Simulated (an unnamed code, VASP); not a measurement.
MgSe in VASP and in the unnamed code

```
Mg Se
1.0
     3.79638    0.00000    0.00000
     0.00000    3.79638    0.00000
     0.00000    0.00000    5.59745
Mg Se
2 2
Direct
  0.00000 0.00000 0.00000
  0.50000 0.50000 0.50000
  0.50000 0.50000 0.00000
  0.00000 0.00000 0.50000
```

Alike in both runs: task single point; functional PBE; k mesh 8 × 8 × 6; occupations gaussian, width 0.02 eV; no spin polarisation.

|  | VASP | unnamed code |
| --- | --- | --- |
| version | VASP 6.6.1 | unnamed code |
| potentials or method | VASP PAW PBE potentials, release 64 (Mg, Se) | scalar-relativistic, plane waves, PAW |
| plane-wave cutoff (eV) | 520 | 420 |
| valence electrons in the cell | 16 | 52 |

|  | VASP | unnamed code | unnamed code less VASP |
| --- | --- | --- | --- |
| gap on the k mesh at the Fermi level (eV) | 1.63 | 1.65 | +0.022 |
| least direct gap on the mesh (eV) | 1.84 | 1.86 | +0.021 |
| pressure (GPa) | 2.4 | 2.5 | +0.12 |
| largest component of the traceless stress (GPa) | 2.57 | 2.56 | -0.003 |

The two sets of potentials don't hold the same shells in valence.

A k mesh can miss the band edges. PBE gaps usually lie below the measured ones, often by a third to a half.
